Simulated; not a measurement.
Two states of CuF₂

```yaml
crystal:
  lattice:
    - [3.49664, -0.08785, 0.09732]
    - [-0.12130, 4.41815, 0.15303]
    - [0.70410, 0.13946, 4.63447]
  atoms:
    - { symbol: Cu, position: [0.98359, 0.98213, 0.01289] }
    - { symbol: Cu, position: [0.40720, 0.50770, 0.46727] }
    - { symbol: F, position: [0.93637, 0.33027, 0.33557] }
    - { symbol: F, position: [0.58634, 0.78137, 0.21701] }
    - { symbol: F, position: [0.00204, 0.71176, 0.71523] }
    - { symbol: F, position: [0.45606, 0.14883, 0.78328] }
```

Level: r2SCAN, with U_eff = 4.96 eV on Cu d (atomic projectors); 500 eV; 5×4×4 (shifted by 0, 0.5, 0.5 steps) mesh; fermi-dirac occupations (width 0.1 eV); the program, fixed geometry.

State A: Cu1 down, Cu2 up (collinear spin). State B: Cu1 up, Cu2 up (collinear spin).

Question: Which state is lower, and how do they differ?

Answer: State A is lower by 12.1 meV an atom at zero smearing.

| state | free energy (meV/atom) | largest moment in a small sphere (μB) | net moment (μB/cell) | gap on mesh (eV) | pressure (GPa) | largest force (eV/Å) |
| --- | --- | --- | --- | --- | --- | --- |
| A | 0.0 | 0.76 | 0.00 | 2.73 | 8.2 | 6.15 |
| B | 12.1 | 0.79 | 2.00 | 2.47 | 8.7 | 6.25 |

Origin: a strained cell with displaced atoms, so it need not be a known compound. Caveats: an odd or shifted mesh can miss the band edges, so this level's true gap may be smaller; atoms or cell far from equilibrium.

Cost: of two timed runs behind this (inputs of 6 atoms), the shorter needed 85 s of wall time and the longer 1.8 min, on one thread (processor not recorded). Launch command: `dft run input.yaml --threads 1 --pin off --max-ram 2560MiB --backend cpu --events-out ev --progress --plain --runs-dir out`. The program was a development build.
